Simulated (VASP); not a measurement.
HfZr2Se4:

```
CELL_PARAMETERS angstrom
5.65940 0.00000 0.00000
0.00000 5.65940 0.00000
0.00000 0.00000 5.57515
ATOMIC_POSITIONS crystal
Zr 0.00000 0.50000 0.50000
Zr 0.50000 0.00000 0.50000
Hf 0.00000 0.00000 0.00000
Se 0.73705 0.73705 0.23764
Se 0.26295 0.73705 0.76236
Se 0.26295 0.26295 0.23764
Se 0.73705 0.26295 0.76236
```

The cell was built by a generator and needn't be a form met in nature.

| Quantity | Value |
| --- | --- |
| Program | VASP 6.6.1 |
| Task | relaxation of cell and atoms |
| Functional | PBE |
| Potentials or basis | VASP PAW PBE potentials, release 64 (Zr_sv, Hf_pv, Se) |
| Cutoff | 520 eV |
| k mesh | 3 × 3 × 3 |
| Occupations | gaussian, width 0.15 eV |
| Spin | no spin polarisation |

At the start: pressure 11.3 GPa; volume 25.51 Å³/atom.

Where does the relaxation end?

Over 11 steps the energy falls by 129.7 meV/atom and the volume is 27.53 Å³/atom (+7.9 %); space group P-42m (No. 111, to 0.05 Å).

The path:
```tsv
step	energy change (eV)	largest force (eV/Å)	pressure (GPa)	volume (Å³)
1	0.0000	1.7219	11.25	178.57
2	0.0277	0.9086	-7.74	228.98
3	-0.8328	0.3336	-0.61	201.21
4	-0.8336	0.3565	-0.38	200.53
5	-0.8334	0.3741	-0.21	200.08
6	-0.8552	0.2700	-0.07	199.02
7	-0.8746	0.2535	0.16	196.85
8	-0.8860	0.1360	-0.50	197.22
9	-0.8877	0.0941	-0.80	197.41
10	-0.8948	0.0699	-0.76	196.23
11	-0.9077	0.0281	-0.11	192.70
```

Final structure:
```cif
data_structure
_symmetry_space_group_name_H-M 'P 1'
_symmetry_Int_Tables_number 1
_cell_length_a 5.7720
_cell_length_b 5.7720
_cell_length_c 5.7840
_cell_angle_alpha 90.000
_cell_angle_beta 90.000
_cell_angle_gamma 90.000
_cell_volume 192.70
loop_
_atom_site_label
_atom_site_type_symbol
_atom_site_fract_x
_atom_site_fract_y
_atom_site_fract_z
_atom_site_occupancy
Zr1 Zr 0.00000 0.50000 0.50000 1
Zr2 Zr 0.50000 0.00000 0.50000 1
Hf1 Hf 0.00000 0.00000 0.00000 1
Se1 Se 0.72562 0.72562 0.21958 1
Se2 Se 0.27438 0.72562 0.78042 1
Se3 Se 0.27438 0.27438 0.21958 1
Se4 Se 0.72562 0.27438 0.78042 1
```

Caveat: the k mesh is coarse (spacing up to 0.38 Å⁻¹), so the values aren't converged.

The PBE cell relaxation behind this (7 atoms in its input) took 1.9 min (wall time) on one MPI rank of AMD EPYC 9R45 (Zen 5). The command was `mpirun -np 1 vasp_std > vasp.out`. The host was shared with other jobs, which can slow a run.
